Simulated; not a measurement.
## ThS (NiAs-type structure)

Computed with an electronic-structure code (plane waves, PAW, 420 eV cutoff): LDA, scalar-relativistic, no spin polarisation, 10×10×4 k-mesh, Gaussian smearing of 0.05 eV; PAW files: the program's generated set soft_2.

```
Th S
1.0
     3.62937    0.00000    0.00000
    -1.81469    3.14313    0.00000
     0.00000    0.00000    7.89182
Th S
2 2
Direct
  0.00000 0.00000 0.00000
  0.00000 0.00000 0.50000
  0.33333 0.66667 0.25000
  0.66667 0.33333 0.75000
```

The start was a prototype's sites filled with these elements. The Crystallography Open Database lists the compound in space group Fm-3m (rock salt), so this is a trial structure.

Cell and atoms are those of this level's equilibrium.

The cell has space group P6_3/mmc (read at 0.01 Å). In it the stress is -0.02, -0.02, 0.05, 0.00, 0.00, 0.00 GPa and the largest force component 0.000 eV/Å. Each change below starts from this cell, without further relaxation. Stress is in GPa, positive in compression, in the order xx, yy, zz, yz, xz, xy; energies are counted from the cell above and are free energies with the smearing's entropy, which match forces and stress in a metal.

Task: One atom was moved along a Cartesian axis, and these forces appeared. Which atom, and about how far?
| atom | Fx (eV/Å) | Fy | Fz |
| --- | --- | --- | --- |
| Th1 | 0.054 | -0.001 | 0.001 |
| Th2 | 0.054 | -0.001 | -0.001 |
| S3 | 0.008 | 0.000 | 0.000 |
| S4 | -0.116 | 0.002 | 0.000 |

Result: Atom 4 (S) is moved by 0.02 Å along x; the energy changes by 1.2 meV per cell.

Task: What stress follows from an engineering strain of -1 % in xz, atoms carried along?

Result: -0.01, -0.01, 0.07, 0.00, 1.03, 0.00 GPa; the energy changes by 2.9 meV per cell.
The change of the stress over the strain gives a clamped-atom stiffness of about 103 GPa for this component.
In a harmonic crystal the energy would rise by V(½Cε² − σ₀ε), with σ₀ the stress of the unstrained cell, = 2.9 meV, which matches.

These numbers lack spin–orbit coupling.

Run times: 3 timed runs behind this (LDA single point; inputs of 4 atoms) needed 6.9 to 18 s of wall time each, on 4 threads of Arm Neoverse N1. Launch command: `dft run input.yaml --threads 4 --pin off --max-ram 4096MiB --backend cpu --events-out ev --progress --plain --runs-dir out`. The hosts were shared with other jobs. The program was a development build.
